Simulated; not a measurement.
Vibrational response of DyBi

Level of theory: DFT PBE, scalar-relativistic, plane waves, PAW, and for the lanthanide a 4f-in-core norm-conserving potential. Settings: 630 eV plane-wave cutoff, Γ-centred 16×16×16 mesh, Fermi-Dirac smearing of 0.15 eV. No spin polarisation. Phonons by linear response, acoustic sum rule imposed.

The cell, relaxed at this level:
```yaml
crystal:
  lattice:
    - [0.00000, 3.16001, 3.16001]
    - [3.16001, 0.00000, 3.16001]
    - [3.16001, 3.16001, 0.00000]
  atoms:
    - { symbol: Dy, position: [0.00000, 0.00000, 0.00000] }
    - { symbol: Bi, position: [0.50000, 0.50000, 0.50000] }
```

It was reached by relaxing an invented guess, and it needn't be the stable form of this composition. In a metal, frequencies depend on the k mesh and the smearing, soft modes most. Spin–orbit coupling is left out, which matters for heavy elements.

(1) Is this structure stable against zone-centre distortions?

(2) List the optical modes at Γ (i marks imaginary ones).

## Answers

(1) Yes, at Γ: no optical mode is imaginary. Strains and other wave vectors aren't tested by this run.

(2)
| frequency (meV) | degeneracy |
| --- | --- |
| 14.2 | 3 |

The lanthanide is trivalent by construction, without f bands, f moments or other valences.

The PBE phonon run behind this took 4.6 min of wall time on one thread of Intel Xeon at 2.7 GHz, with a peak memory of 2 GiB. Command: `dft run input.yaml --threads 1 --pin off --max-ram 2560MiB --backend cpu --events-out ev --progress --plain --runs-dir out`. The host was shared, and the program was a development build.
